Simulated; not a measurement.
This is a single-point calculation with the program on MoTe2 in the borrowed Al2Ru type (No. 70); the level of theory is r2SCAN+rVV10. The geometry is the r2SCAN+rVV10 minimum.

Input file:
```yaml
crystal:
  lattice:
    - [0.0, 4.4413252978, 5.3895185033]
    - [2.7976482569, 0.0, 5.3895185033]
    - [2.7976482569, 4.4413252978, 0.0]
  atoms:
    - { symbol: Te, position: [0.0649892948, 0.4350107052, 0.0649892948] }
    - { symbol: Te, position: [0.4350107052, 0.0649892948, 0.4350107052] }
    - { symbol: Te, position: [0.1850107052, 0.8149892948, 0.1850107052] }
    - { symbol: Te, position: [0.8149892948, 0.1850107052, 0.8149892948] }
    - { symbol: Mo, position: [0.75, 0.75, 0.75] }
    - { symbol: Mo, position: [0.5, 0.5, 0.5] }
kpoints:
  mp_grid: { grid: [6, 6, 6] }
  band_path:
    path:
      - [0.0, 0.0, 0.0]
      - [0.5, 0.0, 0.5]
      - [1.0, 0.5, 0.5]
      - [0.5, 0.5, 0.0]
      - [0.0, 0.4165613328, 0.4165613328]
      - [1.0, 0.5834386672, 0.5834386672]
      - [0.5, 0.2181661795, 0.7181661795]
      - [0.5, 0.7818338205, 0.2818338205]
      - [0.5, 0.5, 0.5]
    npoints: 1
hamiltonian:
  xc: r2scan
  dispersion: rvv10
scf:
  occupations: { method: fermi_dirac, width: 0.03 }
  n_extra_bands: 5
output:
  forces: true
  stress: true
  eigenvalues: true
  write_density: true
  write_potential: true
  elf: true
  volumetric_format: npy
```

Command: `dft run input.yaml --threads 2 --pin off --max-ram 20275MiB --backend cpu --events-out ev --progress --plain --runs-dir out`.

Q: It ran on 2 threads of AMD EPYC 7R13 Processor (Zen 3) (shared host), load about 2.4 per core. About how long did it take, and what peak of host memory did it reach?

A: About 33 s, with a peak of 1.4 GiB.

The log, with set-up remarks and timings taken out:
```
Functional definition: r2SCAN+rVV10
Crystal: 6 atoms, lattice volume = 133.932 Å³
Basis set: ecut = 500 eV, 3401 PW (Γ)
Bands: 51, of which v1, the nominal top of the filled ones, is band 46 counted from 1 (45 counted from 0)
Symmetry: 8 space group operations
Space group: Fddd (ITA 70)
k-points: 46 of 216
rVV10 density: all electrons in the spheres
NSCF: frozen V_eff on 9 k-points
SCF converged after 7 iterations
Free energy (F): -37899.077960 eV
Internal energy: -37899.061925 eV  (E = F + TS)
E sigma→0 (E₀):  -37899.069942 eV
Entropy (-TS):   -0.016035 eV (-2.672 meV/atom)
Fermi energy:    15.472907 eV
--- Stress (GPa, compression-positive) ---
       -0.026994       0.000000       0.000000
        0.000000      -0.005483       0.000000
        0.000000       0.000000       0.021962
  P = ⅓ Tr σ = -0.0035 GPa (-0.035 kbar)
--- Band table (eV; the first three rows and the last of 46) ---
  k-point 0: bands = […, 13.1064, 14.0015, 14.4965, 15.1901, 15.3139, 15.4008, 15.5665, 16.0802, 16.2811, 16.3663, …]
  k-point 1: bands = […, 12.8556, 13.7412, 14.4718, 14.6402, 15.0667, 15.3563, 15.5590, 15.8952, 16.3340, 16.5628, …]
  k-point 2: bands = […, 12.7628, 13.4196, 13.5317, 14.3597, 14.6748, 15.1407, 15.5243, 15.8242, 16.2776, 16.4489, …]
  k-point 45: bands = […, 12.2817, 12.2817, 14.7981, 14.7981, 15.6540, 15.6540, 15.6708, 15.6708, 16.4025, 16.4025, …]
```

The rows of the band table are 0: (0, 0, 0) = Γ, 1: (0, 0, 1/6), 2: (0, 0, 1/3), 45: (-1/2, -1/2, 0) = Z.

bands.tsv, columns around the gap (it counts bands from 0):
```tsv
# k_distance	band_41	band_42	band_43	band_44	band_45	band_46	band_47	band_48	band_49
# fermi_ev = 15.472907
# [0, 0, 0] at k_distance = 0.000000
# [0.5, 0, 0.5] at k_distance = 0.707355
# [1, 0.5, 0.5] at k_distance = 1.290263
# [0.5, 0.5, 0] at k_distance = 1.997617
# [0, 0.4165613328, 0.4165613328] at k_distance = 3.099901
# [1, 0.5834386672, 0.5834386672] at k_distance = 4.283061
# [0.5, 0.2181661795, 0.7181661795] at k_distance = 4.939824
# [0.5, 0.7818338205, 0.2818338205] at k_distance = 5.867498
# [0.5, 0.5, 0.5] at k_distance = 6.331334
# levels_relative_to = fermi_ev
0.000	-1.471	-0.976	-0.283	-0.159	-0.072	0.094	0.607	0.808	0.893
0.707	-1.377	-0.729	-0.729	-0.254	-0.254	-0.231	-0.231	0.482	0.482
1.290	-2.395	-0.471	-0.471	-0.191	-0.191	0.028	0.028	1.151	1.151
1.998	-3.191	-0.675	-0.675	0.181	0.181	0.198	0.198	0.930	0.930
3.100	-1.691	-0.798	-0.433	-0.342	0.062	0.093	0.139	0.840	0.995
4.283	-1.691	-0.798	-0.433	-0.342	0.062	0.093	0.139	0.840	0.995
4.940	-2.138	-1.280	-1.280	-0.236	-0.236	0.518	0.518	0.810	0.810
5.867	-2.138	-1.280	-1.280	-0.236	-0.236	0.518	0.518	0.810	0.810
6.331	-2.172	-1.492	-1.263	-0.934	-0.747	-0.386	0.157	0.327	0.928
```
In order the rows are Γ, Y, T, Z, Σ₀, U₀, C₀, A₀, L.

Planar averages along the third cell vector, from rho_z.tsv and v_z.tsv (valence density with its augmentation; electrostatic potential energy of an electron, of which only differences have a meaning):
```csv
z (Å),ρ (e/Å³),v_es (eV)
0.00,0.572,11.44
0.23,0.703,12.71
0.47,0.800,13.62
0.70,0.825,13.83
0.93,0.770,13.36
1.17,0.655,12.22
1.28,0.588,11.59
1.52,0.488,10.67
1.75,0.524,10.27
1.98,0.698,10.32
2.22,0.860,10.35
2.45,0.886,9.65
2.68,0.780,8.52
2.92,0.639,7.50
3.15,0.551,6.80
3.38,0.546,6.75
3.62,0.624,7.39
3.85,0.763,8.37
3.97,0.830,8.95
4.20,0.895,10.00
4.43,0.811,10.40
4.67,0.624,10.25
4.90,0.490,10.37
5.13,0.515,10.94
```

r2SCAN+rVV10 gives no gap: the lowest nominally empty band dips 0.57 eV below the top of the last filled one (its bottom at L, the top at Z), so the cell is a metal or semimetal at this level. The mean stress is close to zero (0.00 GPa).

Values at 0 K without nuclear motion; spin polarisation is off, and the phase may be a hypothetical one.

Spin-orbit coupling is left out, which matters wherever the heavy atoms make up the band edges.

Where bands overlap, v1 and c1 are numbered by the electron count and aren't everywhere filled or empty.
